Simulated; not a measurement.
B₂W: Quadrupolar parameters

The cell is an entry of the Crystallography Open Database (COD) whose atoms were relaxed with PBE, the cell held.

```cif
data_B2W
_symmetry_space_group_name_H-M 'P6_3/mmc'
_symmetry_Int_Tables_number 194
_cell_length_a 2.9831
_cell_length_b 2.9831
_cell_length_c 13.8790
_cell_angle_alpha 90.000
_cell_angle_beta 90.000
_cell_angle_gamma 120.000
loop_
_atom_site_label
_atom_site_type_symbol
_atom_site_symmetry_multiplicity
_atom_site_Wyckoff_symbol
_atom_site_fract_x
_atom_site_fract_y
_atom_site_fract_z
B1 B 4 f 0.3333 0.6667 0.9769
B5 B 2 d 0.3333 0.6667 0.7500
B7 B 2 b 0.0000 0.0000 0.2500
W W 4 f 0.3333 0.6667 0.1353
```

One atom of each set is listed.

The numbers come from a DFT calculation (r2SCAN, plane waves and PAW, scalar-relativistic, 500 eV cutoff, Γ-centred 13×13×3 k-points, Fermi–Dirac smearing 0.05 eV).

C_Q = eQV_zz/h, which is 24.18 MHz for Q = 1 b and V_zz = 10²¹ V/m²; η = (V_xx − V_yy)/V_zz.

10B: I = 3, Q = 84.59 mb. Nuclear quadrupole moments: year-2017 set (Pyykkö).

```csv
site,atoms,first shell,"V_xx, V_yy, V_zz (10²¹ V/m²)",η,C_Q (MHz)
B1,4,"3 B at 1.84 Å, 4 W at 2.20–2.32 Å","0.35, 0.35, -0.71",0.00,-1.44
B5,2,3 B at 1.72 Å; also 6 W at 2.35 Å,"-0.099, -0.099, 0.20",0.00,0.405
B7,2,3 B at 1.72 Å; also 6 W at 2.35 Å,"-0.025, -0.025, 0.050",0.00,0.102
W,4,10 B at 2.20–2.35 Å,"5.07, 5.07, -10.14",0.00,–
```

An axis of threefold or higher order runs through B1, B5, B7 and W, so V_zz lies along it and η is zero.

W has no stable isotope with a ground-state quadrupole moment in the table, so no C_Q is given.

At this cell the r2SCAN pressure is 9 GPa, so with r2SCAN the cell would grow if it were relaxed. The run finds no gap above 0.1 eV (a metal, or nearly one), so the gradients can move by 10 % or more with the k-mesh. Without spin–orbit coupling the gradients at and beside W can be off by some per cent, at some sites by more.

Hardware: 1 thread of Arm Neoverse V1 (aarch64; 8 cores open to the job, memory cap 2.5 GiB, no GPU), a shared host with a load of 0.3 a core. Wall time 38 s, CPU time 38 s, peak memory 0.74 GiB.
